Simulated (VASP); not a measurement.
# GaSb: convergence, surface energy

GaSb, slab, 10 atoms in the cell. PBEsol; PAW potentials Sb, Ga_d (PBE set). VASP 6.6.1.

Wanted: surface energy within 0.02 J/m²; top spacing change within 0.8 % of the bulk spacing; face levels within 0.05 eV.

Crystal: GaSb, F-43m; Vacuum (Å): 12; k-point spacing in the plane (1/Å): 0.35; Face: (1 1 0).

Face levels: vacuum level at each face, counted from the middle of the gap.

## EDIFFG

| EDIFFG | Surface energy (J/m²) | Top spacing change (% of the bulk spacing) | Face levels, largest deviation (eV) | Time (s) |
|---|---|---|---|---|
| -0.1 | 0.575 | -7.73 | 0.013 | 1268 |
| -0.05 | 0.574 | -7.26 | 0.001 | 1571 |
| -0.02 | 0.574 | -7.30 | 0.000 | 1722 |
| -0.005 (reference) | 0.574 | -7.09 | 0.000 | 1730 |

Chosen: -0.05, the loosest value from which every tighter one stays within half of the tolerance.

## The input

INCAR.step1:
```
SYSTEM = GaSb
  PREC = Accurate
  ENCUT = 370
  EDIFF = 1E-6
  ISMEAR = 0
  SIGMA = 0.05
  LREAL = .False.
  LASPH = .True.
  ALGO = Normal
  NELM = 120
  LWAVE = .False.
  LCHARG = .False.
  GGA = PS
  KPAR = 4
```

INCAR.step3, as INCAR.step1 but for:
```
- EDIFF = 1E-6
+ EDIFF = 1E-7
+ LVHAR = .True.
+ LVACPOTAV = .True.
+ LDIPOL = .True.
+ IDIPOL = 3
+ DIPOL = 0.5 0.5 0.5
+ AMIN = 0.01
+ IBRION = 2
+ NSW = 80
+ EDIFFG = -0.05
+ ISIF = 2
```

KPOINTS.step1:
```
Automatic mesh
0
Gamma
  5 3 25
  0 0 0
```

KPOINTS.step2:
```
Automatic mesh
0
Gamma
  5 3 1
  0 0 0
```

POSCAR.step1:
```
GaSb
1.0
    4.3210444957      0.0000000000      0.0000000000
    0.0000000000      6.1108797294      0.0000000000
    2.1605222478      3.0554398647      2.1605222478
Sb Ga
1 1
Direct
    0.5000000000      0.7500000000      0.0000000000
    0.0000000000      0.0000000000      0.0000000000
```

POSCAR.step2:
```
GaSb
1.0
    4.3210444957      0.0000000000      0.0000000000
    0.0000000000      6.1108797294      0.0000000000
    0.0000000000      0.0000000000     20.6420889898
Sb Ga
5 5
Direct
    0.7500000000      0.0000000000      0.2906682557
    0.2500000000      0.5000000000      0.3953341278
    0.7500000000      0.0000000000      0.5000000000
    0.2500000000      0.5000000000      0.6046658722
    0.7499999999      0.0000000000      0.7093317443
    0.2500000000      0.2500000000      0.2906682557
    0.7500000000      0.7500000000      0.3953341278
    0.2500000000      0.2500000000      0.5000000000
    0.7500000000      0.7500000000      0.6046658722
    0.2499999999      0.2500000000      0.7093317443
```

POSCAR.step3:
```
GaSb
1.0
    4.3210444957      0.0000000000      0.0000000000
    0.0000000000      6.1108797294      0.0000000000
    0.0000000000      0.0000000000     20.6420889898
Sb Ga
5 5
Selective dynamics
Direct
    0.7500000000      0.0000000000      0.2906682557  T T T
    0.2500000000      0.5000000000      0.3953341278  T T T
    0.7500000000      0.0000000000      0.5000000000  F F F
    0.2500000000      0.5000000000      0.6046658722  T T T
    0.7499999999      0.0000000000      0.7093317443  T T T
    0.2500000000      0.2500000000      0.2906682557  T T T
    0.7500000000      0.7500000000      0.3953341278  T T T
    0.2500000000      0.2500000000      0.5000000000  F F F
    0.7500000000      0.7500000000      0.6046658722  T T T
    0.2499999999      0.2500000000      0.7093317443  T T T
```

Commands (each step's output is kept before the next begins):
```
cat potpaw_PBE.64/Sb/POTCAR potpaw_PBE.64/Ga_d/POTCAR > POTCAR
cp INCAR.step1 INCAR
cp KPOINTS.step1 KPOINTS
cp POSCAR.step1 POSCAR
mpirun -np 4 vasp_std > vasp.out
rm WAVECAR CHG
cp KPOINTS.step2 KPOINTS
cp POSCAR.step2 POSCAR
mpirun -np 4 vasp_std > vasp.out
rm WAVECAR CHG
cp INCAR.step3 INCAR
cp POSCAR.step3 POSCAR
mpirun -np 4 vasp_std > vasp.out
```

Limits: The face is cut as in the bulk; no reconstruction is tried; band edges are those on the mesh, and even and odd meshes hold different points.

The chosen input took VASP 6.6.1 1571 s on 4 cores (Intel Xeon Platinum 8488C (Sapphire Rapids)), a shared host.

## An input that fails: tetrahedron smearing with too few k points

VASP's message: IBZKPT: tetrahedron method fails for NKPT<4. NKPT = 1.

k mesh: 5 × 3 × 1 becomes 1 × 1 × 1.

Changes against the starting input:
```
(step 2)
- KPAR = 4
(step 3)
- ISMEAR = 0
- KPAR = 4
- NSW = 80
+ ISMEAR = -5
+ NSW = 30
```
